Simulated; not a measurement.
Input

```yaml
crystal:
  lattice:
    - [2.7044068132, 0.0, 0.0]
    - [0.0, 2.7044068132, 0.0]
    - [0.0, 0.0, 2.7044068132]
  atoms:
    - { symbol: Pt, position: [0.0, 0.0, 0.0] }
hamiltonian:
  xc: r2scan
  pseudopotentials:
    kind: paw
    paw:
      Pt: "pseudopotentials/Pt.paw"
basis:
  ecutwfc: 500
  fft_grid_basis: typed
kpoints:
  mp_grid: { grid: [14, 14, 14], shift: [0, 0, 0] }
magnetization:
  spin_polarized: false
scf:
  occupations: { method: fermi_dirac, width: 0.1 }
  lower_state_search: "off"
output:
  stress: true
  write_density: true
  write_potential: true
  elf: true
  volumetric_format: npy
```

and its output:

```
Engine: dft, x86_64-unknown-linux-gnu
Pseudopotentials: kind: paw
Pseudopotential: Pt, paw, valence charge 18, recommended cutoff 500 eV (meta_gga) 
Functional definition: r2SCAN
  parameter k0 = 0.174
  parameter k1 = 0.065
  parameter a1 = 4.9479
  exchange = r2scan_x(k0 = k0, k1 = k1, a1 = a1)
  correlation = r2scan_c
Crystal: 1 atoms, lattice volume = 19.780 Å³
Basis set: ecut = 500 eV, 485 PW (Γ), exchange–correlation on 80×80×80 points (64 copies of the dense FFT grid, shifted against one another)
Bands: 13, of which v1, the nominal top of the filled ones, is band 9 counted from 1 (8 counted from 0)
Symmetry: 48 space group operations
Space group: Pm-3m (ITA 221), of the structure as read, at distance tolerance 2.7e-5 Å
k-points: 120 of 2744
Non-local potential: Pt, projectors of the file, l = 0: 3, l = 1: 2, l = 2: 2, l = 3: 1
PAW form: soft (Blöchl's): semilocal exchange-correlation on the pseudo side does not see the compensation charge
PAW frozen core: Pt, regenerated for the run's functional (the file was generated under x = pbe(κ = 0.804, μ = 0.2195149727645171), c = pbe(β = 0.06672455060314922))
PAW one-centre angular grid: Pt, 590 points (default); XC on 160 Gauss nodes
Initial density: superposition of atomic densities (neutral atoms: chi_scale 0, normalization atom), corrected by the library's trained network
Initial wavefunctions: pseudopotential atomic-orbital guess
Functional: x = r2scan, c = r2scan; τ floored in thin density (d = 2e-4 eV/Å³)
SCF iter   1: F=-12536.228410 eV  HF=-12536.241098 eV  |F-HF|=1.27e-2  |Δ(HF+E_count)|=         —  Δρ=1.42e-2  dr2=3.26e-2  dr2_τ=1.70e-2  ethr=1.77e-3  ⟨swp⟩=4.8  Hψ=8765  notcnv=0
SCF iter   2: F=-12536.242931 eV  HF=-12536.244276 eV  |F-HF|=1.34e-3  |Δ(HF+E_count)|=   3.18e-3  Δρ=5.92e-3  dr2=4.37e-3  dr2_τ=8.93e-4  ethr=1.81e-4  ⟨swp⟩=1.9  Hψ=3167  notcnv=0
SCF iter   3: F=-12536.244233 eV  HF=-12536.244232 eV  |F-HF|=4.00e-7  |Δ(HF+E_count)|=   4.32e-5  Δρ=1.31e-3  dr2=1.81e-4  dr2_τ=8.65e-6  ethr=2.43e-5  ⟨swp⟩=2.2  Hψ=2460  notcnv=0
SCF iter   4: F=-12536.244265 eV  HF=-12536.244272 eV  |F-HF|=7.55e-6  |Δ(HF+E_count)|=   4.01e-5  Δρ=2.56e-4  dr2=1.18e-5  dr2_τ=1.09e-6  ethr=1.00e-6  ⟨swp⟩=2.0  Hψ=2573  notcnv=0
SCF iter   5: F=-12536.244277 eV  HF=-12536.244277 eV  |F-HF|=6.47e-8  |Δ(HF+E_count)|=   4.64e-6  Δρ=3.69e-5  dr2=6.66e-8  dr2_τ=2.76e-8  ethr=6.57e-8  ⟨swp⟩=2.7  Hψ=2548  notcnv=0
SCF iter   6: F=-12536.244277 eV  HF=-12536.244277 eV  |F-HF|=8.06e-9  |Δ(HF+E_count)|=   7.52e-8  Δρ=1.64e-5  dr2=2.77e-8  dr2_τ=2.30e-9  ethr=3.70e-10  ⟨swp⟩=5.3  Hψ=8405  notcnv=0
SCF 1 converged in 6 iterations: F = -12536.244277 eV  dr2 = 2.77e-8
SCF converged after 6 iterations
Free energy (F): -12536.244277 eV
Harris-Foulkes:  -12536.244277 eV  (|F-HF|=8.06e-9)
Internal energy: -12536.191692 eV  (E = F + TS)
E sigma→0 (E₀):  -12536.217985 eV
Entropy (-TS):   -0.052585 eV (-52.585 meV/atom)
Fermi energy:    15.861352 eV
--- Per-component energies (eV) ---
  E_band       = -261.332954
  E_kinetic    = 635.303331
  E_local      = -1908.704306  (includes V_loc(G=0)·N_el)
  E_nonlocal   = 202.727731
  E_hartree    = 710.663073
  E_xc         = -248.401299
  E_vxc        = -335.041911  (∫ρ·V_xc dr)
  E_paw        = -9480.178702  (= ΣΔE_a)
  E_vpaw       = -298.478053  (= ΣTr[D̂ρ^β])
  E_aug_tail   = 0.000161  (compensation charges beyond the density's cutoff)
  E_vtau       = 21.526670  (kinetic-family band-sum trace: ∫τ·v_τ [+ j·A + Jᵃ·Aᵃ] dr)
  E_ewald      = -2447.370187
  E_core_change = -0.231494  (= ΣΔE_core)
  E_smearing   = -0.052585  (= −TS)
  E_closure    = 0.000000  (closes the sum)
  Σ components = -12536.244277   (vs F -12536.244277, Δ=0.00e0)
--- Stress (GPa, compression-positive) ---
      -16.862696       0.000000       0.000000
        0.000000     -16.862696       0.000000
       -0.000000       0.000000     -16.862696
  P = ⅓ Tr σ = -16.8627 GPa (-168.627 kbar)
--- Band table (eV; the first three rows and the last of 120) ---
  k-point 0: bands = ["-83.9340", "-37.3743", "-37.3743", "-37.3743", "8.1647", "10.7986", "10.7986", "16.0375", "16.0375", "16.0375", "31.2044", "31.2044", "31.2044"]
  k-point 1: bands = ["-83.9331", "-37.3920", "-37.3729", "-37.3729", "8.3021", "10.8221", "10.9158", "15.9265", "15.9265", "16.0463", "30.2125", "31.4403", "31.4403"]
  k-point 2: bands = ["-83.9306", "-37.4415", "-37.3689", "-37.3689", "8.6800", "10.8889", "11.2826", "15.6284", "15.6284", "16.0710", "28.2526", "32.1037", "32.1037"]
  k-point 119: bands = ["-83.8803", "-37.6542", "-37.6542", "-37.6542", "11.5722", "11.5722", "11.5722", "17.7154", "17.7154", "25.7404", "25.7404", "25.7404", "26.7679"]
```

Launched by

```sh
dft run input.yaml --threads 1 --pin off --max-ram 3584MiB --backend cpu --events-out ev --progress --plain --runs-dir out
```

On 1 thread of Intel(R) Xeon(R) Platinum 8259CL CPU @ 2.50GHz (Skylake/Cascade Lake) (shared host) this took about 5.8 s of wall time and 5.7 s of CPU time.
